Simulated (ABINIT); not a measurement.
# PtSe (F-43m) in ABINIT: reference runs

Aim: a first look at PtSe with PBE, on the cell as given and on a disturbed one.

Everything below comes from runs of ABINIT 10.8.3 (patched build). Logs are shortened: lines on timing, memory, paths and dates and some standing lists are left out, and cuts for length are marked. The log counts tension as positive stress, the text compression.

### 1 The crystal as given

Symmetry: F-43m, No. 216, cubic system. The conventional cell has a = 6.075 Å, b = 6.075 Å, c = 6.075 Å, α = 90.00°, β = 90.00°, γ = 90.00°. Pt (site symmetry -43m) is surrounded by 4 Se at 2.63 Å. Se (site symmetry -43m) is surrounded by 4 Pt at 2.63 Å.

The cell comes from a database or a generator and needn't be the stable form of this composition.

### 2 Single point, PBE

run.abi reads:

```
# Pseudopotentials
pp_dirpath "./"
pseudos "Pt.GGA_PBE-JTH.xml, Se.GGA_PBE-JTH.xml"

# Structure
structure "poscar:POSCAR"
natom 2

# Plane-wave basis
ecut 16.0
pawecutdg 32.0
pawxcdev 0

# k points
kptopt 1
ngkpt 8 8 8
nshiftk 1
shiftk 0.0 0.0 0.0

# Exchange and correlation
ixc 11

# Bands and occupations
nband 12
occopt 3
tsmear 0.00183747

# SCF cycle
nstep 100
tolvrs 1.0e-9

# Output
iomode 3
prtwf 0
prteig 0
prtebands 0
enunit 1
prtden 1
prtvha 1
prtvclmb 1
prtpot 1
```

POSCAR reads:

```
PtSe
1.0
    0.0000000000      3.0374472300      3.0374472300
    3.0374472300      0.0000000000      3.0374472300
    3.0374472300      3.0374472300      0.0000000000
Pt Se
1 1
Direct
    0.0000000000      0.0000000000      0.0000000000  Pt
    0.2500000000      0.2500000000      0.2500000000  Se
```

Potentials or basis: JTH PAW PBE v2.0.

Started as:

```sh
$ abinit run.abi > log 2>&1
```

run.abo:

```text
.Version 10.8.3 of ABINIT
 Symmetries : space group F-4 3 m (#216); Bravais cF (face-center cubic)
================================================================================
 Values of the parameters that define the memory need of the present run
     intxc =       0    ionmov =       0      iscf =      17    lmnmax =      18
     lnmax =       6     mgfft =      30  mpssoang =       3    mqgrid =    3001
     natom =       2  nloc_mem =       2    nspden =       1   nspinor =       1
    nsppol =       1      nsym =      24    n1xccc =       1    ntypat =       2
    occopt =       3   xclevel =       2
       mpw =        1174          nfft =       27000          nkpt =          29
 PAW method is used; the additional fine FFT grid is defined by:
   mgfftf=        45    nfftf =     91125
================================================================================
================================================================================

--------------------------------------------------------------------------------
------------- Echo of variables that govern the present computation ------------
--------------------------------------------------------------------------------
 -outvars: echo values of preprocessed input variables --------
            acell      1.0000000000E+00  1.0000000000E+00  1.0000000000E+00 Bohr
              amu      1.95080000E+02  7.89600000E+01
             ecut      1.60000000E+01 Hartree
           enunit           1
              ixc          11
         kptrlatt        8    0    0      0    8    0      0    0    8
          kptrlen      6.49400463E+01
            natom           2
            nband          12
            ngfft          30      30      30
          ngfftdg          45      45      45
             nkpt          29
            nstep         100
             nsym          24
           ntypat           2
           occopt           3
        pawecutdg      3.20000000E+01 Hartree
         pawxcdev           0
        prtebands           0
           prteig           0
           prtpot           1
         prtvclmb           1
           prtvha           1
            prtwf           0
            rprim      0.0000000000E+00  5.7399433866E+00  5.7399433866E+00
                       5.7399433866E+00  0.0000000000E+00  5.7399433866E+00
                       5.7399433866E+00  5.7399433866E+00  0.0000000000E+00
          spgroup         216
           tolvrs      1.00000000E-09
           tsmear      1.83747000E-03 Hartree
            typat      1  2
           useylm           1
           xangst      0.0000000000E+00  0.0000000000E+00  0.0000000000E+00
                       1.5187236150E+00  1.5187236150E+00  1.5187236150E+00
            xcart      0.0000000000E+00  0.0000000000E+00  0.0000000000E+00
                       2.8699716933E+00  2.8699716933E+00  2.8699716933E+00
             xred      0.0000000000E+00  0.0000000000E+00  0.0000000000E+00
                       2.5000000000E-01  2.5000000000E-01  2.5000000000E-01
            znucl       78.00000   34.00000
[... 131 lines left out ...]
       0.000000000000      0.000000000000      0.000000000000
       0.250000000000      0.250000000000      0.250000000000
 rms dE/dt=  3.2225E-29; max dE/dt=  5.0487E-29; dE/dt below (all hartree)
    1       0.000000000000      0.000000000000     -0.000000000000
    2       0.000000000000      0.000000000000      0.000000000000

 cartesian coordinates (angstrom) at end:
    1      0.00000000000000     0.00000000000000     0.00000000000000
    2      1.51872361500000     1.51872361500000     1.51872361500000

 cartesian forces (hartree/bohr) at end:
    1      0.00000000000000     0.00000000000000    -0.00000000000000
    2     -0.00000000000000    -0.00000000000000     0.00000000000000
 frms,max,avg= 3.8785605E-30 5.8638323E-30   0.000E+00  0.000E+00  0.000E+00 h/b

 cartesian forces (eV/Angstrom) at end:
    1      0.00000000000000     0.00000000000000    -0.00000000000000
    2     -0.00000000000000    -0.00000000000000     0.00000000000000
 frms,max,avg= 1.9944360E-28 3.0153038E-28   0.000E+00  0.000E+00  0.000E+00 e/A
 length scales=  1.000000000000  1.000000000000  1.000000000000 bohr
              =  0.529177210544  0.529177210544  0.529177210544 angstroms
 Fermi (or HOMO) energy (eV) =   1.24699   Average Vxc (eV)=  -8.99139
 Eigenvalues (   eV  ) for nkpt=  29  k points:
 kpt#   1, nband= 12, wtk=  0.00195, kpt=  0.0000  0.0000  0.0000 (reduced coord)
 -12.36705   -3.07480   -3.07480   -3.07480   -0.85426   -0.85426    1.59292    2.93183
   2.93183    2.93183    7.86450    7.86450
 prteigrs : prtvol=0 or 1, do not print more k-points.

--- !EnergyTerms
iteration_state     : {dtset: 1, }
comment             : Components of total free energy in Hartree
kinetic             :  1.13331891287364E+01
hartree             :  7.46484582701067E+00
xc                  : -9.03907269871683E+00
Ewald energy        : -3.13493317792782E+01
psp_core            :  2.66875831407982E+00
local_psp           : -2.35774256643202E+01
PAW spherical_terms :  5.91729344928781E+00
internal            : -3.65817434232004E+01
'-kT*entropy'       : -8.01294959038950E-04
total_energy        : -3.65825447181595E+01
total_energy_eV     : -9.95461754186709E+02
...

--- !EnergyTermsDC
iteration_state     : {dtset: 1, }
comment             : '"Double-counting" decomposition of free energy'
band_energy         : -1.61760355265192E+00
Ewald energy        : -3.13493317792782E+01
psp_core            :  2.66875831407982E+00
xc_dc               : -9.78778670634280E+00
PAW spherical_terms :  3.50421024953865E+00
internal            : -3.65817534746544E+01
'-kT*entropy'       : -8.01294959038950E-04
total_energy_dc     : -3.65825547696134E+01
total_energy_dc_eV  : -9.95462027700706E+02
...

--- !EnergyTermsWithPAWCore
iteration_state     : {dtset: 1, }
comment             : 'Components of total free energy, including PAW core contributions'
Total energy        : -2.08438139468448E+04
Total energy DC     : -2.08438139568963E+04
Total energy (eV)   : -5.67189072146961E+05
Total energy DC (eV): -5.67189072420475E+05
...

 Cartesian components of stress tensor (hartree/bohr^3)
  sigma(1 1)=  3.72001615E-04  sigma(3 2)=  0.00000000E+00
  sigma(2 2)=  3.72001615E-04  sigma(3 1)=  0.00000000E+00
  sigma(3 3)=  3.72001615E-04  sigma(2 1)=  0.00000000E+00

-Cartesian components of stress tensor (GPa)         [Pressure= -1.0945E+01 GPa]
- sigma(1 1)=  1.09446654E+01  sigma(3 2)=  0.00000000E+00
- sigma(2 2)=  1.09446654E+01  sigma(3 1)=  0.00000000E+00
- sigma(3 3)=  1.09446654E+01  sigma(2 1)=  0.00000000E+00

== END DATASET(S) ==============================================================
================================================================================

 -outvars: echo values of variables after computation  --------
            acell      1.0000000000E+00  1.0000000000E+00  1.0000000000E+00 Bohr
           etotal     -3.6582554770E+01
            fcart      2.9319161377E-30  1.4659580689E-30 -5.8638322754E-30
                      -2.9319161377E-30 -1.4659580689E-30  5.8638322754E-30
            rprim      0.0000000000E+00  5.7399433866E+00  5.7399433866E+00
                       5.7399433866E+00  0.0000000000E+00  5.7399433866E+00
                       5.7399433866E+00  5.7399433866E+00  0.0000000000E+00
           strten      3.7200161463E-04  3.7200161463E-04  3.7200161463E-04
                       0.0000000000E+00  0.0000000000E+00  0.0000000000E+00
           xangst      0.0000000000E+00  0.0000000000E+00  0.0000000000E+00
                       1.5187236150E+00  1.5187236150E+00  1.5187236150E+00
             xred      0.0000000000E+00  0.0000000000E+00  0.0000000000E+00
                       2.5000000000E-01  2.5000000000E-01  2.5000000000E-01
 Calculation completed.
```

It took 18 s on 1 thread of Arm Neoverse V2, shared host; peak memory 0.12 GiB.

Results:

```
Free energy                                           : -995.4620 eV
Pressure                                              : -10.9 GPa
Band gap on the k mesh                                : none (metal or under the smearing width)
Valence electrons inside the program's atomic spheres : Pt 8.37; Se 3.77
```

Levels at points of the mesh, in eV from the Fermi level:
```
           k point  band 6  band 7  band 8  band 9  band 10  band 11
(0.00, 0.00, 0.00)   -2.10    0.35    1.68    1.68     1.68     6.62
(0.50, 0.00, 0.00)   -1.99   -1.85    0.52    0.52     2.45     7.51
(0.50, 0.50, 0.00)   -1.86   -1.83   -0.89   -0.89     4.27     4.48
```

Spin-orbit coupling is left out, which matters for the levels of Pt.

### 3 Single point, PBE (atoms moved at random, drawn with an rms of 0.05 Å)

run.abi reads:

```
# Pseudopotentials
pp_dirpath "./"
pseudos "Pt.GGA_PBE-JTH.xml, Se.GGA_PBE-JTH.xml"

# Structure
acell 8.1175057791 8.1175057791 8.1175057791
rprim
     0.0000000000     0.7071067812     0.7071067812
     0.7071067812     0.0000000000     0.7071067812
     0.7071067812     0.7071067812     0.0000000000
ntypat 2
znucl 78 34
natom 2
typat 1 2
xcart
     0.0034626898     0.0118399693     0.0064940622
     1.5429016950     1.5448669233     1.4726425031 Angstrom
chkprim 0
chksymtnons 0
tolsym 1.0e-6

# Plane-wave basis
ecut 435.382180 eV
pawecutdg 32.0
pawxcdev 0

# k points
kptopt 1
ngkpt 8 8 8
nshiftk 1
shiftk 0.0 0.0 0.0

# Exchange and correlation
ixc 11

# Bands and occupations
nband 12
occopt 3
tsmear 0.05 eV

# SCF cycle
nstep 100
tolvrs 1.0e-9

# Output
iomode 3
prtwf 0
prtden 0
prteig 0
prtebands 0
```

Potentials or basis: JTH PAW PBE v2.0.

Started as:

```sh
$ abinit run.abi > log 2>&1
```

run.abo:

```text
.Version 10.8.3 of ABINIT
 Symmetries : space group P1 (#  1); Bravais aP (primitive triclinic)
================================================================================
 Values of the parameters that define the memory need of the present run
     intxc =       0    ionmov =       0      iscf =      17    lmnmax =      18
     lnmax =       6     mgfft =      30  mpssoang =       3    mqgrid =    3001
     natom =       2  nloc_mem =       2    nspden =       1   nspinor =       1
    nsppol =       1      nsym =       1    n1xccc =       1    ntypat =       2
    occopt =       3   xclevel =       2
       mpw =        1174          nfft =       27000          nkpt =         260
 PAW method is used; the additional fine FFT grid is defined by:
   mgfftf=        45    nfftf =     91125
================================================================================
================================================================================

--------------------------------------------------------------------------------
[... 254 lines left out ...]
- sigma(2 2)=  1.08646730E+01  sigma(3 1)=  1.36748658E-02
- sigma(3 3)=  1.08541100E+01  sigma(2 1)=  6.88705521E-02

== END DATASET(S) ==============================================================
================================================================================

 -outvars: echo values of variables after computation  --------
            acell      8.1175057791E+00  8.1175057791E+00  8.1175057791E+00 Bohr
           etotal     -3.6582429032E+01
            fcart      8.9100615962E-04  6.8946176132E-04 -2.0477679620E-03
                      -8.9100615962E-04 -6.8946176132E-04  2.0477679620E-03
            rprim      0.0000000000E+00  7.0710678120E-01  7.0710678120E-01
                       7.0710678120E-01  0.0000000000E+00  7.0710678120E-01
                       7.0710678120E-01  7.0710678120E-01  0.0000000000E+00
           strten      3.6925270805E-04  3.6928272978E-04  3.6892369995E-04
                      -2.0203108014E-07  4.6479924165E-07  2.3408624851E-06
           xangst      3.4626898000E-03  1.1839969300E-02  6.4940622000E-03
                       1.5429016950E+00  1.5448669233E+00  1.4726425031E+00
             xred      2.4480000118E-03 -3.1000000307E-04  1.4499999899E-03
                       2.4273800015E-01  2.4209100017E-01  2.6586900018E-01
 Calculation completed.
```

It took 2.2 min on 1 thread of Arm Neoverse V2, shared host; peak memory 0.24 GiB.

What came out:

- Free energy: -995.4586 eV
- Pressure: -10.9 GPa
- Largest force: 0.120 eV/Å
- Band gap on the k mesh: none (metal or under the smearing width)
- Valence electrons inside the program's atomic spheres: Pt 8.38; Se 3.78

Forces on the atoms (eV/Å):
```
Pt   0.046  0.035 -0.105
Se  -0.046 -0.035  0.105
```

The run has no spin-orbit coupling, so splittings on Pt are missing.
